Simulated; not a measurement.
Input

```yaml
crystal:
  lattice:
    - [0.0, 5.1758532886, 5.1758532886]
    - [5.1758532886, 0.0, 5.1758532886]
    - [5.1758532886, 5.1758532886, 0.0]
  atoms:
    - { symbol: K, position: [0.125, 0.125, 0.125] }
    - { symbol: K, position: [0.875, 0.875, 0.875] }
hamiltonian:
  xc: rpbe
  pseudopotentials:
    kind: paw
    paw:
      K: "pseudopotentials/K.paw"
basis:
  ecutwfc: 420
  fft_grid_basis: typed
kpoints:
  mp_grid: { grid: [6, 6, 6], shift: [0, 0, 0] }
magnetization:
  spin_polarized: false
scf:
  occupations: { method: fermi_dirac, width: 0.1 }
  lower_state_search: "off"
output:
  stress: true
  write_density: true
  write_potential: true
  elf: true
  volumetric_format: npy
```

Terminal output

```
Engine: dft, aarch64-unknown-linux-gnu
Pseudopotentials: kind: paw
Pseudopotential: K, paw, valence charge 9, recommended cutoff 420 eV (normal) 
Functional definition: RPBE
  parameter kappa = 0.804
  parameter beta = 0.06672455060314922
  exchange = rpbe_x(kappa = kappa, mu = beta*pi^2/3)
  correlation = pbe_c(beta = beta)
Crystal: 2 atoms, lattice volume = 277.317 Å³
Basis set: ecut = 420 eV, 5521 PW (Γ)
Bands: 13, of which v1, the nominal top of the filled ones, is band 9 counted from 1 (8 counted from 0)
Symmetry: 48 space group operations
Space group: Fd-3m (ITA 227), of the structure as read, at distance tolerance 6.5e-5 Å
k-points: 16 of 216
Non-local potential: K, projectors of the file, l = 0: 3, l = 1: 2, l = 2: 2
PAW form: soft (Blöchl's): semilocal exchange-correlation on the pseudo side does not see the compensation charge
PAW frozen core: K, regenerated for the run's functional, and the local potential with it (the file was generated under x = pbe(κ = 0.804, μ = 0.2195149727645171), c = pbe(β = 0.06672455060314922))
PAW one-centre angular grid: K, 110 points (default); XC on 64 Gauss nodes
Initial density: superposition of atomic densities (neutral atoms: chi_scale 0, normalization atom), corrected by the library's trained network
Initial wavefunctions: pseudopotential atomic-orbital guess
Functional: x = rpbe, c = pbe(β = 0.06672455060314922)
SCF iter   1: F=—  HF=-3083.599654 eV  |F-HF|=—  |Δ(HF+E_count)|=         —  Δρ=1.26e-3  dr2=7.13e-3  ethr=1.77e-3  ⟨swp⟩=6.1  Hψ=1294  notcnv=0
SCF iter   2: F=—  HF=-3083.602096 eV  |F-HF|=—  |Δ(HF+E_count)|=   2.44e-3  Δρ=7.43e-4  dr2=4.97e-3  ethr=3.96e-5  ⟨swp⟩=1.6  Hψ=346  notcnv=0
SCF iter   3: F=—  HF=-3083.608863 eV  |F-HF|=—  |Δ(HF+E_count)|=   6.77e-3  Δρ=3.63e-4  dr2=2.19e-3  ethr=2.76e-5  ⟨swp⟩=2.1  Hψ=274  notcnv=0
SCF iter   4: F=—  HF=-3083.614393 eV  |F-HF|=—  |Δ(HF+E_count)|=   5.53e-3  Δρ=1.20e-4  dr2=1.25e-4  ethr=1.22e-5  ⟨swp⟩=2.9  Hψ=333  notcnv=0
SCF iter   5: F=—  HF=-3083.614772 eV  |F-HF|=—  |Δ(HF+E_count)|=   3.79e-4  Δρ=2.89e-5  dr2=5.18e-6  ethr=6.96e-7  ⟨swp⟩=3.8  Hψ=408  notcnv=0
SCF iter   6: F=—  HF=-3083.614713 eV  |F-HF|=—  |Δ(HF+E_count)|=   5.89e-5  Δρ=6.73e-6  dr2=8.66e-7  ethr=2.88e-8  ⟨swp⟩=3.0  Hψ=343  notcnv=0
SCF iter   7: F=-3083.614715 eV  HF=-3083.614715 eV  |F-HF|=1.16e-8  |Δ(HF+E_count)|=   2.15e-6  Δρ=6.28e-7  dr2=2.10e-9  ethr=5.56e-10  ⟨swp⟩=10.6  Hψ=1641  notcnv=0
SCF 1 converged in 7 iterations: F = -3083.614715 eV  dr2 = 2.10e-9
SCF converged after 7 iterations
Free energy (F): -3083.614715 eV
Harris-Foulkes:  -3083.614715 eV  (|F-HF|=1.16e-8)
Internal energy: -3083.556693 eV  (E = F + TS)
E sigma→0 (E₀):  -3083.585704 eV
Entropy (-TS):   -0.058022 eV (-29.011 meV/atom)
Fermi energy:    -0.006812 eV
--- Per-component energies (eV) ---
  E_band       = -326.572834
  E_kinetic    = 503.314993
  E_local      = -1858.527134  (includes V_loc(G=0)·N_el)
  E_nonlocal   = 24.296843
  E_hartree    = 693.124735
  E_xc         = -268.058409
  E_vxc        = -325.351195  (∫ρ·V_xc dr)
  E_paw        = -1570.655408  (= ΣΔE_a)
  E_vpaw       = -56.554581  (= ΣTr[D̂ρ^β])
  E_aug_tail   = -0.000007  (compensation charges beyond the density's cutoff)
  E_ewald      = -606.953694
  E_core_change = -0.098611  (= ΣΔE_core)
  E_smearing   = -0.058022  (= −TS)
  E_closure    = -0.000000  (closes the sum)
  Σ components = -3083.614715   (vs F -3083.614715, Δ=0.00e0)
--- Stress (GPa, compression-positive) ---
       -0.085408       0.000000      -0.000000
       -0.000000      -0.085408       0.000000
        0.000000      -0.000000      -0.085408
  P = ⅓ Tr σ = -0.0854 GPa (-0.854 kbar)
--- Band table (eV; the first three rows and the last of 16) ---
  k-point 0: bands = ["-32.7678", "-32.7632", "-16.2081", "-16.2081", "-16.2081", "-16.1800", "-16.1800", "-16.1800", "-1.4183", "2.1601", "2.1601", "2.1601", "2.4427"]
  k-point 1: bands = ["-32.7676", "-32.7634", "-16.2088", "-16.2088", "-16.2077", "-16.1805", "-16.1793", "-16.1793", "-1.2959", "1.4729", "2.0645", "2.0645", "2.4193"]
  k-point 2: bands = ["-32.7670", "-32.7640", "-16.2101", "-16.2101", "-16.2069", "-16.1815", "-16.1780", "-16.1780", "-0.9427", "0.5618", "2.0151", "2.0151", "2.2735"]
  k-point 15: bands = ["-32.7655", "-32.7655", "-16.2134", "-16.2134", "-16.1942", "-16.1942", "-16.1749", "-16.1749", "0.0911", "0.0911", "0.8075", "0.8075", "2.2477"]
```

Cost: the RPBE equation of state behind this (2 atoms in its input) took 2 s of wall time on 2 threads of Arm Neoverse V1. The host was shared, and the program was a development build.
